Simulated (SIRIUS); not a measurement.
Runs of SIRIUS 7.12.0 on AgAu. Symmetry: P4/mmm, No. 123, tetragonal system. Conventional cell: a = 3.057 Å, b = 3.057 Å, c = 4.295 Å, α = 90.00°, β = 90.00°, γ = 90.00°. Ag (site symmetry 4/mmm) is surrounded by 8 Au at 3.05 Å and 4 Ag at 3.06 Å. Around Au (site symmetry 4/mmm) lie 8 Ag at 3.05 Å and 4 Au at 3.06 Å. The cell was built by a generator and needn't be a form met in nature.

| level | libxc names | gap on the mesh (eV) | pressure (GPa) |
| --- | --- | --- | --- |
| BLYP | ["XC_GGA_X_B88", "XC_GGA_C_LYP"] | none | (a) |
| AM05 | ["XC_GGA_X_AM05", "XC_GGA_C_AM05"] | none | -15.3 |
| PBEint | ["XC_GGA_X_PBEINT", "XC_GGA_C_PBEINT"] | none | (b) |
| LDA | ["XC_LDA_X", "XC_LDA_C_PW"] | none | -19.2 |
| PBE | ["XC_GGA_X_PBE", "XC_GGA_C_PBE"] | none | -9.8 |

Alike in all rows: task single point; potentials or basis PseudoDojo 0.4.1 PBE standard (scalar relativistic); no spin polarisation; cell as given; k mesh 5 × 5 × 3; cutoff (eV) 1127; smearing fermi-dirac 0.05 eV; the mesh is coarse, so values aren't converged.

Question: Estimate the missing entries.

Answer: (a) -3.2; (b) -14.2.

Caveats: all runs use coarse meshes; the potentials were made for another functional, which shifts forces and pressure (some runs).

A k mesh can miss the band edges, and the runs leave out spin-orbit coupling on Ag, Au.

A gap of «none» marks a metal or a gap under the smearing width.

Not every run made on this cell is shown here.

Wall-clock times with 2 atoms in the input: BLYP single point, 34 s; AM05 single point, 37 s; PBE single point, 44 s; PBEint single point, 46 s; LDA single point, 48 s. They ran on one thread of AMD EPYC 7571. The times give a sense of scale, and aren't a controlled comparison. The hosts were shared, so the times are rough.
